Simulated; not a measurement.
H started in the widest void in monoclinic HfO2, 97 atoms, charge +1 (first site at 0.556, 0.282, 0.501 in fractions of the cell)

All numbers come from an electronic-structure code (PAW, plane waves, no spin–orbit coupling) at the single k point (¼, ¼, ¼) without its symmetry partners. The atoms were relaxed with PBEsol in a fixed cell; other functionals are single points on those atoms unless said otherwise. The valence top and gap of the host come from its small cell on a dense mesh, with the band extrema sought between the mesh points, lined up by the mean potential, PBEsol gap 3.97 eV, HSE06 gap 5.67 eV. The charge correction uses an assumed dielectric constant of 18.

Cell: a = 10.192 Å, b = 10.353 Å, c = 10.541 Å, α = 90.00°, β = 99.61°, γ = 90.00°.

Nearest atoms after relaxation, from the placed atom (for vacancies from the middle of the vacant sites): O at 1.00 Å, O at 1.89 Å, O at 2.24 Å, Hf at 2.32 Å, Hf at 2.41 Å, O at 2.48 Å, O at 2.49 Å, Hf at 2.83 Å.

Chemical potentials μ are those of reference phases of the elements at zero temperature by the same functional (the usual solids, diamond for C, grey Sn, and the molecules H2, N2, O2, F2, Cl2, Br2 and S8).

| functional | E(defect) − E(host) − Σ nμ + q·E_VBM (eV) | monopole (eV) | alignment (eV) | formation energy at E_F = VBM (eV) | moment (μB) | wall time, shared host |
| --- | --- | --- | --- | --- | --- | --- |
| PBEsol | -1.80 | 0.11 | -0.01 | -1.70 | 0 (no spin) | 110 s on NVIDIA H100 (relaxation) |

Estimate the formation energy and moment that HSE06 gives on these atoms.

-2.56 eV at E_F = VBM (-2.66 eV before the monopole term 0.11 eV and the alignment -0.01 eV), moment 0 (no spin).

HSE06 one-electron levels near the gap (the ten most localised at most), from the host's valence top, not corrected for the charge's images:

```csv
level (eV),spin,filling,atoms sharing it,element of the atom with most weight
-0.12,both,2.00,20.9,O
-0.08,both,2.00,23.6,O
5.90,both,0.00,51.0,spread
```

All elements are taken at their own reference at once; growth conditions shift these energies, within the limits that competing phases set.

One k point and a cell of this size can leave errors of several tenths of an eV in such numbers.
